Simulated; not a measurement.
# Rb2O: the cost of one run

Program: an electronic-structure code. Level of theory: DFT LDA, scalar-relativistic, plane waves, PAW. These are calculated values, not measurements.

### Step 1. Starting point

The structure is cubic, space group Fm-3m (No. 225). The conventional cell has a = 6.740 Å, b = 6.740 Å, c = 6.740 Å, α = 90.00°, β = 90.00°, γ = 90.00°. Around Rb (site symmetry -43m) lie 4 O at 2.92 Å. O (site symmetry m-3m) has 8 Rb at 2.92 Å as nearest neighbours.

As a file:

```
CELL_PARAMETERS angstrom
0.00000 3.37000 3.37000
3.37000 0.00000 3.37000
3.37000 3.37000 0.00000
ATOMIC_POSITIONS crystal
Rb 0.25000 0.25000 0.25000
Rb 0.75000 0.75000 0.75000
O 0.00000 0.00000 0.00000
```

Source of the structure: the Crystallography Open Database.

### Step 2. Probe: one point at the start

Input file input.yaml:

```yaml
crystal:
  lattice:
    - [0.0, 3.37, 3.37]
    - [3.37, 0.0, 3.37]
    - [3.37, 3.37, 0.0]
  atoms:
    - { symbol: Rb, position: [0.25, 0.25, 0.25] }
    - { symbol: Rb, position: [0.75, 0.75, 0.75] }
    - { symbol: O, position: [0.0, 0.0, 0.0] }
basis:
  ecutwfc: 420
kpoints:
  mp_grid: { grid: [6, 6, 6] }
hamiltonian:
  xc: lda
scf:
  occupations: { method: gaussian, width: 0.1 }
output:
  forces: true
  stress: true
  eigenvalues: true
```

Command:

```bash
$ dft run input.yaml --threads 1 --pin off --max-ram 1228MiB --backend cpu --events-out ev --progress --plain --runs-dir out
```

**Question.** How long does this run take on 1 thread of an Arm CPU, shared host, and how much memory does it need?

About 1.5 s, with a peak of 0.28 GiB.
